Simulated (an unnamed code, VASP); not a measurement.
One calculation of BN, two programs

File INCAR:

```
  PREC = Accurate
  ENCUT = 600
  EDIFF = 1E-6
  ISMEAR = 0
  SIGMA = 0.01
  LREAL = F
  LASPH = T
  NELM = 80
  ALGO = Normal
  ISIF = 3
  LWAVE = F
  LCHARG = F
  GGA = PE
  IBRION = 2
  NSW = 80
  EDIFFG = -0.002
```

Contents of KPOINTS:

```
Automatic mesh
0
Gamma
  12 12 4
```

The input POSCAR:

```
BN
1.0
    2.5070000000      0.0000000000      0.0000000000
   -1.2535000000      2.1711256873      0.0000000000
    0.0000000000      0.0000000000      6.6710000000
B N
2 2
Direct
    0.3333333333      0.6666666667      0.0000000000
    0.6666666667      0.3333333333      0.5000000000
    0.6666666667      0.3333333333      0.0000000000
    0.3333333333      0.6666666667      0.5000000000
```

Input for the unnamed code:

```yaml
crystal:
  lattice:
    - [2.507, 0.0, 0.0]
    - [-1.2535, 2.1711256873, 0.0]
    - [0.0, 0.0, 6.671]
  atoms:
    - { symbol: B, position: [0.3333333333, 0.6666666667, 0.0] }
    - { symbol: B, position: [0.6666666667, 0.3333333333, 0.5] }
    - { symbol: "N", position: [0.6666666667, 0.3333333333, 0.0] }
    - { symbol: "N", position: [0.3333333333, 0.6666666667, 0.5] }
scf:
  occupations: { method: fixed }
output:
  forces: true
  stress: true
  eigenvalues: true
  write_density: true
  write_potential: true
  elf: true
  volumetric_format: npy
hamiltonian:
  xc: pbe
basis:
  ecutwfc: 560
kpoints:
  mp_grid: { grid: [12, 12, 4] }
relax:
  f_tol: 0.002
  max_steps: 60
  cell: { stress_tol: 0.01, p_target: 0 }
```

Alike in both runs: task relaxation of cell and atoms; functional PBE; k mesh 12 × 12 × 4; no spin polarisation.

|  | VASP | unnamed code |
| --- | --- | --- |
| version | VASP 6.6.1 | unnamed code |
| potentials or method | VASP PAW PBE potentials, release 64 (B, N) | scalar-relativistic, plane waves, PAW |
| plane-wave cutoff (eV) | 600 | 560 |
| occupations | gaussian, width 0.01 eV | fixed |
| valence electrons in the cell | 16 | 16 |

```csv
,VASP,unnamed code,unnamed code less VASP
"gap on the k mesh at the Fermi level, each at its own relaxed structure (eV)",4.47,4.35,-0.126
relaxed volume (Å³/atom),10.50,11.71,+1.213
relaxed cell length with the largest relative difference (Å),7.682,8.570,+0.8882
energy change over the relaxation (meV/atom),-9,-12,-3.1
```

One of these differences is far larger than is usual between the two programs; its cause wasn't traced.

Caveats: the volume moved by over 15 % (VASP); this functional lacks dispersion, which binds the layers, so the pressure and a relaxed spacing across them are unreliable, and here the layers came unbound. A k mesh can miss the band edges.

Time and hardware:

- unnamed code: 11 s of wall time on 4 threads of an Intel Xeon Platinum 8488C (Sapphire Rapids), started by `dft run input.yaml --threads 4 --pin off --max-ram 10240MiB --backend cpu --events-out ev --progress --plain --runs-dir out`.

Each run was timed once on a host shared with other jobs, which can slow it. The unnamed code's time covers its whole relaxation, of 18 steps. The unnamed code was a development build.
